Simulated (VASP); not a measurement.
ZnF2: single point with PBE

The system is ZnF2, a sheet with vacuum.

```
Zn F
1.0
     4.04785    0.26050    0.00000
    -0.83885    3.96854    0.00000
     0.00000    0.00000   23.80000
Zn F
1 2
Direct
  0.50000 0.50000 0.29412
  0.21374 0.78626 0.29412
  0.78626 0.21374 0.29412
```

The cell was built by a generator and needn't be a form met in nature.

- Program: VASP 6.6.1
- Task: single point
- Functional: PBE
- Potentials or basis: VASP PAW PBE potentials, release 64 (Zn, F)
- Cutoff: 520 eV
- k mesh: 6 × 6 × 1
- Occupations: gaussian, width 0.02 eV
- Spin: no spin polarisation
- Dipole correction: yes
- Further INCAR settings: ALGO = Normal; EDIFF = 1e-06; NBANDS = 20

The largest force is 0.256 eV/Å, the band gap on the k mesh is 3.89 eV, indirect (least direct gap 4.31 eV) and the ionisation potential of the upper face is 7.11 eV.

Forces in eV/Å, atoms in the order of the input:
```
Zn   0.000  0.000  0.000
F   -0.204  0.155  0.000
F    0.204 -0.155  0.000
```

Levels at points of the mesh, in eV from the valence-band top:
```tsv
k point	band 11	band 12	band 13	band 14	band 15	band 16
(0.00, 0.00, 0.00)	-1.24	-0.56	-0.43	3.89	6.24	7.09
(0.50, 0.00, 0.00)	-1.40	-0.90	-0.59	5.67	7.21	7.73
(0.50, 0.50, 0.00)	-1.31	-0.84	0.00	6.33	7.57	9.37
```

It took 92 s on 1 thread of AMD EPYC 9R14 (Zen 4) (shared host), peak memory 0.4 GiB.

Expect the measured gap to be larger: semilocal functionals such as PBE lack the derivative discontinuity.
